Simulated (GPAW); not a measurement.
**MgO (Periclase, Fm-3m): the Mg K absorption edge**

Aim: the dependence of the Mg K near-edge features of MgO (Periclase, Fm-3m) on volume.

Program: GPAW 26.7.0. Level of theory: X-ray absorption from dipole matrix elements to empty bands, plane-wave PAW RPBE. Results are calculated unless marked as measured.

The database entry behind the starting cell differs from later determinations by our own check (about 0.1 % long), so it need not match the best structure at ambient conditions.

## Step 1: The structure

Symmetry: Fm-3m, No. 225, cubic system. The conventional cell has a = 4.217 Å, b = 4.217 Å, c = 4.217 Å, α = 90.00°, β = 90.00°, γ = 90.00°. Mg has 6 O at 2.11 Å nearest. Nearest to O lie 6 Mg at 2.11 Å. Farther neighbours and most contacts between anions are not listed.

## Step 2: Ground state of the crystal

A plain self-consistent run shows whether there is a gap, which decides the set-up of the core-hole run.

The input, scf.py:

```python
import numpy as np
from ase import Atoms
from ase.parallel import parprint, paropen
from gpaw import GPAW, PW, FermiDirac, Mixer, MixerDif, setup_paths
from gpaw.test import gen
setup_paths.insert(0, '.')
gen('Mg', name='nch1s', xcname='RPBE', corehole=(1, 0, 0), write_xml=True)
from gpaw.mpi import world
world.barrier()

atoms = Atoms('MgO',
    cell=[[0, 2.1085, 2.1085],
     [2.1085, 0, 2.1085],
     [2.1085, 2.1085, 0]],
    scaled_positions=[[0, 0, 0],
     [0.5, 0.5, 0.5]],
    pbc=True)
atoms.calc = calc = GPAW(legacy_gpaw=True, mode=PW(500, force_complex_dtype=True), xc='RPBE', setups={0: 'nch1s'},
    kpts={'size': (10, 10, 10), 'gamma': True}, occupations=FermiDirac(0.05),
    charge=0, mixer=Mixer(0.1, 5, 50), maxiter=150,
    convergence={'density': 0.0001, 'eigenstates': 1e-6}, txt='scf.txt')
energy = atoms.get_potential_energy() + calc.get_reference_energy()
ef = calc.get_fermi_level()
out = dict(energy=energy, fermi=ef, forces=atoms.get_forces().tolist())
parprint(f'all-electron energy {energy:.4f} eV, Fermi level {ef:.4f} eV')
ev = np.array([[calc.get_eigenvalues(k, s) for k in range(len(calc.get_ibz_k_points()))] for s in range(calc.get_number_of_spins())])
out['homo'], out['lumo'], out['counts'] = ev[ev < ef].max(), ev[ev > ef].min(), sorted(set((ev < ef).sum((0, 2)).tolist()))
out['filled'] = (ev[:, 0] < ef).sum(1).tolist()
import json
with paropen('out.json', 'w') as f:
    json.dump(out, f)
```

Command:

```
> OMP_NUM_THREADS=1 mpirun -n 4 gpaw python scf.py
```

Numbers of over 12 decimals in the logs are rounded to 6 here.

Log:

```text
Input parameters:
  convergence: {density: 0.0001,
                eigenstates: 1e-06}
  kpts: {gamma: True,
         size: (10, 10, 10)}
  maxiter: 150
  mixer: {backend: pulay,
          beta: 0.1,
          method: separate,
          nmaxold: 5,
          weight: 50}
  mode: {ecut: 500.0,
         force_complex_dtype: True,
         name: pw}
  occupations: {fixmagmom: False,
                name: fermi-dirac,
                width: 0.05}
  setups: {0: nch1s}
  xc: RPBE

Initialize ...

[... PAW data sets ...]

Reference energy: -7495.614600  # eV

Spin-paired calculation

[... convergence settings ...]
Symmetries present (total): 48
  [... symmetry matrices ...]

1000 k-points: 10 x 10 x 10 Monkhorst-Pack grid + [1/20,1/20,1/20]
47 k-points in the irreducible part of the Brillouin zone
       k-points in crystal coordinates                weights
   0:     0.00000000    0.00000000    0.00000000          1/1000
   1:     0.10000000    0.10000000    0.00000000          6/1000
   2:     0.10000000    0.10000000    0.10000000          8/1000
   3:     0.20000000    0.10000000    0.10000000         12/1000
   4:     0.20000000    0.20000000    0.00000000          6/1000
   5:     0.20000000    0.20000000    0.10000000         24/1000
   6:     0.20000000    0.20000000    0.20000000          8/1000
   7:     0.30000000    0.20000000    0.10000000         24/1000
   8:     0.30000000    0.20000000    0.20000000         24/1000
   9:     0.30000000    0.30000000    0.00000000          6/1000
          ...
  46:     0.50000000    0.50000000    0.50000000          4/1000

Wave functions: Plane wave expansion
  Cutoff energy: 500.000 eV
  Number of coefficients (min, max): 468, 531
  Pulay-stress correction: 0.000000 eV/Ang^3 (de/decut=0.000000)
  Using FFTW library
  Wavefunction extrapolation:
    Improved wavefunction reuse through dual PAW basis

Occupation numbers: Fermi-Dirac:
  width: 0.0500  # eV

Eigensolver
   Davidson(niter=2)

Densities:
  Coarse grid: 16*16*16 grid
  Fine grid: 32*32*32 grid
  Total Charge: 0.000000

Density mixing:
  Method: separate
  Backend: pulay
  Linear mixing parameter: 0.1
  old densities: 5
  Width of damping distribution: 1.1
  Damping of long wavelength oscillations: 50

[... Hamiltonian set-up ...]
Number of atoms: 2
Number of atomic orbitals: 12
Number of bands in calculation: 12
Number of valence electrons: 16
Bands to converge: occupied

... initialized

Initializing position-dependent things.

Density initialized from atomic densities
Creating initial wave functions:
  12 bands from LCAO basis set

              O

       Mg

Atomic positions and initial magnetic moments

Positions:
   0 Mg     0.000000    0.000000    0.000000    ( 0.0000,  0.0000,  0.0000)
   1 O      2.108500    2.108500    2.108500    ( 0.0000,  0.0000,  0.0000)

Unit cell:
           periodic     x           y           z      points  spacing
  1. axis:    yes    0.000000    2.108500    2.108500    16     0.1522
  2. axis:    yes    2.108500    0.000000    2.108500    16     0.1522
  3. axis:    yes    2.108500    2.108500    0.000000    16     0.1522

  Lengths:   2.981869   2.981869   2.981869
  Angles:   60.000000  60.000000  60.000000

Effective grid spacing dv^(1/3) = 0.1660

iter:   1   -12.214833
iter:   2   -11.636320   -0.20  -1.02
iter:   3   -11.051556   -0.87  -1.13
iter:   4   -11.104808   -1.07  -1.44
iter:   5   -11.081211   -1.94  -1.95
iter:   6   -11.082930   -3.09  -2.68
iter:   7   -11.082117c  -3.80  -2.72
iter:   8   -11.082131c  -5.20  -2.97
iter:   9   -11.082067c  -6.04c -2.95
iter:  10   -11.082956c  -3.68  -3.01
iter:  11   -11.082596c  -5.49  -2.66
iter:  12   -11.081962c  -4.19  -2.73
iter:  13   -11.081942c  -5.31  -3.45
iter:  14   -11.081980c  -5.00  -3.73
iter:  15   -11.081933c  -5.46  -3.34
iter:  16   -11.081934c  -6.32c -4.17c

Converged after 16 iterations.

Dipole moment: (0.000000, 0.000000, -0.000000) |e|*Ang

Energy contributions relative to reference atoms: (reference = -7495.614600)

Kinetic:        +11.629755
Potential:       -9.005038
External:        +0.000000
XC:             -13.745482
Entropy (-ST):   -0.000000
Local:           +0.038830
SIC:             +0.000000
--------------------------
Free energy:    -11.081934
Extrapolated:   -11.081934

Showing only first 2 kpts
 Kpt  Band  Eigenvalues  Occupancy
  0     6      4.98729    2.00000
  0     7      4.98729    2.00000
  0     8      9.84222    0.00000
  0     9     20.97342    0.00000

  1     6      4.86860    2.00000
  1     7      4.86918    2.00000
  1     8     10.66837    0.00000
  1     9     19.33129    0.00000

Fermi level: 6.76954

Gap: 4.855 eV
Transition (v -> c):
  (s=0, k=0, n=7, [0.00, 0.00, 0.00]) -> (s=0, k=0, n=8, [0.00, 0.00, 0.00])
No difference between direct/indirect transitions

Forces in eV/Ang:
  0 Mg    0.00000    0.00000    0.00000
  1 O     0.00000    0.00000   -0.00000
Scalar-relativistic atomic RPBE calculation for Mg (Magnesium, Z=12)
Core hole in 1s state (1s occupation: 2.0)
450 radial gridpoints.
|------------------------------------------------|
|------------------------------------------------|
[... the atom generator's iteration count ...]

Energy contributions:
-------------------------
Kinetic:     +200.598715
XC:           -16.451284
Potential:   -384.528089
-------------------------
Total:       -200.380657

state      eigenvalue         ekin         rmax
-----------------------------------------------
1s^2.0 :   -46.307111    67.579398        0.085
2s^2.0 :    -2.940376     8.696212        0.547
2p^6.0 :    -1.712767     7.796617        0.480
3s^2.0 :    -0.172122     0.633896        2.584
3p^0.0 :    -0.049986     0.319154        3.458
-----------------------------------------------
(units: Bohr and Hartree)

Generating PAW setup
Kinetic energy of the core from tauc = 135.407066
Cutoffs:
rc(s)=2.060
rc(p)=2.050
rc(d)=1.960
rc(vbar)=2.000
rc(comp)=1.950
rc(nct)=2.060

Kinetic energy of the core states: 135.158795
Charge: 0.0
Core electrons: 2.0
Valence electrons: 10.0
Pseudo-core charge: 0.000000
Shape function alpha=2.630
Pseudo-electron charge 2.884758
state    eigenvalue         norm
--------------------------------
2s(2) :    -2.940376     0.140359
3s(2) :    -0.172122     1.006940
2p(6) :    -1.712767     0.098360
3p(0) :    -0.049986     0.994340
*d    :     0.000000
--------------------------------

Diagonalizing with gridspacing h=0.050

state   all-electron     PAW
-------------------------------
2s:      -2.940376    -2.940959
2p:      -1.712767    -1.713617
*d:                    0.028733
*f:                    0.065770
-------------------------------
all-electron energy -7506.6965 eV, Fermi level 6.7695 eV
```

The job ended after 4.1 s (4 MPI ranks of Arm Neoverse V2, shared host; peak memory 0.16 GiB; 15 s of CPU time).

The mesh shows a gap of 4.85 eV, so the hole is first treated in a charged cell, without the excited electron.

## Step 3: Reference energy of the supercell

The photon energy needs a difference of total energies, so the cell and mesh of the coming hole run are first run without a hole.

Changes to scf.py since step 2:

```diff
@@ -10,11 +10,25 @@
 
-atoms = Atoms('MgO',
-    cell=[[0, 2.1085, 2.1085],
-     [2.1085, 0, 2.1085],
-     [2.1085, 2.1085, 0]],
+atoms = Atoms('Mg8O8',
+    cell=[[0, 4.217, 4.217],
+     [4.217, 0, 4.217],
+     [4.217, 4.217, 0]],
     scaled_positions=[[0, 0, 0],
-     [0.5, 0.5, 0.5]],
+     [0, 0, 0.5],
+     [0, 0.5, 0],
+     [0.5, 0, 0],
+     [0, 0.5, 0.5],
+     [0.5, 0, 0.5],
+     [0.5, 0.5, 0],
+     [0.5, 0.5, 0.5],
+     [0.25, 0.25, 0.25],
+     [0.25, 0.25, 0.75],
+     [0.25, 0.75, 0.25],
+     [0.75, 0.25, 0.25],
+     [0.25, 0.75, 0.75],
+     [0.75, 0.25, 0.75],
+     [0.75, 0.75, 0.25],
+     [0.75, 0.75, 0.75]],
     pbc=True)
 atoms.calc = calc = GPAW(legacy_gpaw=True, mode=PW(500, force_complex_dtype=True), xc='RPBE', setups={0: 'nch1s'},
-    kpts={'size': (10, 10, 10), 'gamma': True}, occupations=FermiDirac(0.05),
+    kpts={'size': (4, 4, 4), 'gamma': True}, occupations=FermiDirac(0.02),
     charge=0, mixer=Mixer(0.1, 5, 50), maxiter=150,
```

Log:

```text
Input parameters:
  convergence: {density: 0.0001,
                eigenstates: 1e-06}
  kpts: {gamma: True,
         size: (4, 4, 4)}
  maxiter: 150
  mixer: {backend: pulay,
          beta: 0.1,
          method: separate,
          nmaxold: 5,
          weight: 50}
  mode: {ecut: 500.0,
         force_complex_dtype: True,
         name: pw}
  occupations: {fixmagmom: False,
                name: fermi-dirac,
[...]
2s(2) :    -2.940376     0.140359
3s(2) :    -0.172122     1.006940
2p(6) :    -1.712767     0.098360
3p(0) :    -0.049986     0.994340
*d    :     0.000000
--------------------------------

Diagonalizing with gridspacing h=0.050

state   all-electron     PAW
-------------------------------
2s:      -2.940376    -2.940959
2p:      -1.712767    -1.713617
*d:                    0.028733
*f:                    0.065770
-------------------------------
all-electron energy -60053.6083 eV, Fermi level 6.4499 eV
[key lines of the parts left out:]
Converged after 22 iterations.
Dipole moment: (0.000000, 0.000000, -0.000000) |e|*Ang
Free energy:    -88.693186
Fermi level: 6.44993
```

The job ended after 28 s (4 MPI ranks; peak memory 0.3 GiB).

Reference energy: -60053.608 eV with the cores included.

(Part 1 of 3 ends here.)

[Banner, clock and machine lines of the logs are left out without a mark of their own.]

[Logs are printed without paths, hosts, clocks, repeated set-up lines and the standing remarks that a program may print on its own settings, such as how far it seeks lower states.]

[Hosts, paths, dates, database ids (printed as entryN), source tags and the programs' standing remarks are cut or masked in the printed files.]

[Lists of maxima count a maximum above −3 eV only where it reaches 4 % of the highest in the window and stands out from its surroundings by 2 % of it (1.5 % where it reaches 55 %); shoulders and weaker maxima are passed over, and of the rest the first, up to two pre-edge ones and the few strongest are named.]
